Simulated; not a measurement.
Trial structure of LaHfO, not yet relaxed:

```cif
data_structure
_symmetry_space_group_name_H-M 'P 1'
_symmetry_Int_Tables_number 1
_cell_length_a 3.9974
_cell_length_b 3.9974
_cell_length_c 3.9261
_cell_angle_alpha 90.000
_cell_angle_beta 90.000
_cell_angle_gamma 120.000
_cell_volume 54.33
loop_
_atom_site_label
_atom_site_type_symbol
_atom_site_fract_x
_atom_site_fract_y
_atom_site_fract_z
_atom_site_occupancy
La1 La 0.66667 0.33333 0.00000 1
Hf1 Hf 0.00000 0.00000 0.50000 1
O1 O 0.33333 0.66667 0.00000 1
```

The calculation used DFT PBE, scalar-relativistic, plane waves, PAW. Settings: cutoff 420 eV, Γ-centred mesh 6×6×4 on the computed 3-atom cell, Gaussian smearing of 0.10 eV; no spin polarisation.

The zero of energy is the elements' standard structures at the same level (O₂ as a molecule); no fitted shifts are applied.

Q: How far from equilibrium is it?

A: The pressure is 18.7 GPa (the mean over three directions, positive in compression), the largest force is 0.00 eV/Å (symmetry fixes the atoms), and the energy is −0.09 eV/atom against the elements. The shortest distance is 2.31 Å.

Q: How much does it gain on relaxing, and where does it end?

A: Relaxing gains about 0.70 eV/atom (the start's value is from the coarse mesh, so the gain is rough) in 25 ionic steps and ends at −0.79 eV/atom on the finer mesh. The symmetry stays P-6m2 (No. 187). The volume per atom grows by 51.2 %, from 18.1 to 27.4 Å³. The shortest distance goes from 2.31 Å (La–O) to 2.21 Å (La–O). The ratio c/a of the conventional cell changes by a factor of 1.71. Conventional cell: a = 3.833 Å, c = 6.455 Å. Around La lie 3 O at 2.21 Å, 6 La at 3.83 Å and 6 Hf at 3.91 Å; around Hf lie 6 Hf at 3.83 Å, 6 La at 3.91 Å and 6 O at 3.91 Å; O has 3 La at 2.21 Å, 6 O at 3.83 Å and 6 Hf at 3.91 Å.

The last run used a 12×12×8 mesh (in the run's order of axes) for its 3-atom cell and Gaussian smearing of 0.10 eV. Spin–orbit coupling, which can matter for Hf, is left out. An odd number of electrons in the primitive cell allows no gap without spin; a larger cell or a magnetic state could open one. The cell is a metal run without spin; a magnetic state may lie lower. The relaxation can't lower the symmetry of the start. A structure relaxed within its symmetry needn't be a true minimum. Another cell of LaHfO relaxed alike, in P4/mmm, lies 0.98 eV/atom lower, so this cell isn't the stable form at this level.

Wall time of the runs with 3 atoms in the input, where recorded: PBE single point, 3.5 s; PBE cell relaxation (3 runs), 96 s to 2.1 min each. They ran on one thread of Arm Neoverse V2. Launch command: `dft run input.yaml --threads 1 --pin off --max-ram 2560MiB --backend cpu --events-out ev --progress --plain --runs-dir out`. The times give a sense of scale, and aren't a controlled comparison. The hosts were shared, and the program was a development build.
